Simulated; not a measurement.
**Electrostatic potentials at the K nuclei in K₃VS₄**

Cell: a computed structure from the Materials Project (it need not be an observed phase), its atoms then relaxed with PBE in this cell.

Space group Pnma (No. 62); a = 9.1511, b = 10.5830, c = 9.2085 Å.

| site | Wyckoff | site symmetry | x | y | z |
| --- | --- | --- | --- | --- | --- |
| K1 | 8d | 1 | 0.0531 | 0.9550 | 0.2077 |
| K2 | 4c | .m. | 0.1381 | 0.2500 | 0.4167 |
| V | 4c | .m. | 0.7833 | 0.7500 | 0.0144 |
| S17 | 8d | 1 | 0.3317 | 0.0819 | 0.0510 |
| S18 | 4c | .m. | 0.1975 | 0.2500 | 0.7520 |
| S22 | 4c | .m. | 0.9997 | 0.2500 | 0.0798 |

One atom of each set is listed.

Method: Kohn–Sham DFT, r2SCAN, plane waves and PAW, scalar-relativistic, 500 eV cutoff, Γ-centred 3×3×3 k-points, Fermi–Dirac smearing 0.02 eV.

The potential at a nucleus is that of all electrons and the other nuclei. A higher potential binds the core electrons more strongly, so differences between sites of one element are the initial-state part of core-level shifts.

(1) Rank the K sites by the potential at the nucleus, lowest first, and give each against the lowest.
A. K2: 7 S at 3.14–3.73 Å; also 2 K at 3.75 Å, 2 S at 4.20 Å
B. K1: 7 S at 3.18–3.46 Å; also 1 K at 3.75 Å

## Answers

(1) B (0.00 V), A (0.45 V).

The run behind this (32 atoms in its input) took 64 s of wall time on 4 threads of Intel Xeon Platinum 8375C (Ice Lake), with a peak memory of 5.5 GiB. Launch command: `dft run input.yaml --threads 4 --pin off --max-ram 10240MiB --backend cpu --events-out ev --progress --plain --runs-dir out`. The host was shared, and the program was a development build.
